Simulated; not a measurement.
An input (plane waves, PAW) for GdCo2B2 in the ThCr2Si2-type structure that has something wrong with it:

```yaml
crystal:
  lattice:
    - [-1.7707396695, 1.7707396695, 4.7859684057]
    - [1.7707396695, -1.7707396695, 4.7859684057]
    - [1.7707396695, 1.7707396695, -4.7859684057]
  atoms:
    - { symbol: Gd, position: [0.0, 0.0, 0.0], spin: 7.0 }
    - { symbol: Co, position: [0.75, 0.25, 0.5], spin: -1.5 }
    - { symbol: Co, position: [0.25, 0.75, 0.5], spin: -1.5 }
    - { symbol: B, position: [0.341996064, 0.341996064, 0.0] }
    - { symbol: B, position: [0.658003936, 0.658003936, 0.0] }
basis:
  ecutwfc: 500
  ecutrho_ratio: 4
kpoints:
  mp_grid: { grid: [12, 12, 12] }
hamiltonian:
  xc: r2scan
  hubbard: { sites: [{ species: B, l: g, u_eff: 4.0 }] }
scf:
  occupations: { method: gaussian, width: 0.05 }
  max_iter: 100
output:
  forces: true
  stress: true
magnetization:
  spin_polarized: true
```

Launched as:
```sh
dft run input.yaml --threads 4 --pin off --max-ram 8192MiB --backend cpu --events-out ev --progress --plain --runs-dir out
```

Q: What is wrong with it?

A: A U on a shell that isn't there. Against the sound input: hamiltonian.hubbard: {"sites": [{"species": "B", "l": "g", "u_eff": 4.0}]} (the cap on iterations is only a precaution).

What the program printed:

```
Error: YAML parse error: error: line 19 column 12: hamiltonian.hubbard: unknown variant `g`, expected one of `s`, `p`, `d`, `f`
  --> <input>:19:12
   |
```

The input was refused before any iteration. It ran for 0.02 s on 4 threads of Arm Neoverse V2 (shared host), peak memory 0.022 GiB. The run before the change (r²SCAN, 500 eV, 12×12×12 mesh) gave:

```tsv
run	P (GPa)	gap on the mesh (eV)	cell moment (μB)	largest force component (eV/Å)
sound	-0.1	metal	7.08	0.004
```

The two runs also differ in their start: the sound one had the moments 7.77, -0.07, -0.07, 0.00, 0.00 μB typed, and went on from the state of an earlier run.

The Crystallography Open Database holds a cell of this formula and space group, from which this one stands far in volume, proportions or bonds. The database's entry of this formula in the relaxed cell's space group, I4/mmm, has axes of 3.573 × 3.573 × 9.540 Å and 12.18 Å³/atom (1973), the relaxed one 3.541 × 3.541 × 9.572 Å and 12.01.

Of that run: Without a U the 4f levels of Gd lie too near the Fermi level, so their share of the states there, and what hangs on it, is overstated. The run wasn't fully tested for a lower electronic state.
